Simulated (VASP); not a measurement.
A run of VASP 6.6.1 is set up as follows.

File INCAR:

```
SYSTEM = KF
ALGO = Fast
EDIFF = 1E-7
ENCUT = 520
GGA = PE
ISIF = 2
ISMEAR = 0
LASPH = .True.
LCHARG = .False.
LREAL = .False.
LWAVE = .False.
NBANDS = 51
NELM = 100
PREC = Accurate
SIGMA = 0.1
```

Contents of KPOINTS:

```
k-points
0
Gamma
  5 5 1
  0 0 0
```

File POSCAR:

```
KF
1.0
    3.7567760000      0.0000000000      0.0000000000
   -1.9776600000      3.1918150000      0.0000000000
    0.0000000000      0.0000000000     27.3265540000
K F
5 5
Direct
    0.2859722048      0.7860145403      0.0833031856
    0.5958852861      0.4809439144      0.1997636072
    0.9681977721      0.2241574151      0.3215959832
    0.3102481668      0.9452089172      0.4315089272
    0.6832772911      0.6366644057      0.5513847081
    0.5674902655      0.4747887957      0.0244522965
    0.9089406196      0.1127440030      0.1495584478
    0.3208359984      0.8289427802      0.2641906111
    0.7015718272      0.6171006152      0.3848227991
    0.9758939026      0.1971455113      0.4957675966
```

Potentials or basis: VASP PAW PBE potentials, release 64 (K_sv, F).

Run with:

```sh
$ cat potpaw_PBE.64/K_sv/POTCAR potpaw_PBE.64/F/POTCAR > POTCAR
$ mpirun -np 1 vasp_std > vasp.out
```

(1) Predict the largest force.

(2) Estimate the band gap on the k mesh.

Results:

(1) 0.858 eV/Å.

(2) none (metal or under the smearing width).

Caveat: the k mesh is coarse (spacing up to 0.39 Å⁻¹), so the values aren't converged.

Cost: the PBE single point behind this (10 atoms in its input) took 16 min of wall time on one MPI rank of AMD EPYC 7R13 (Zen 3). The host was shared, so the time is rough.
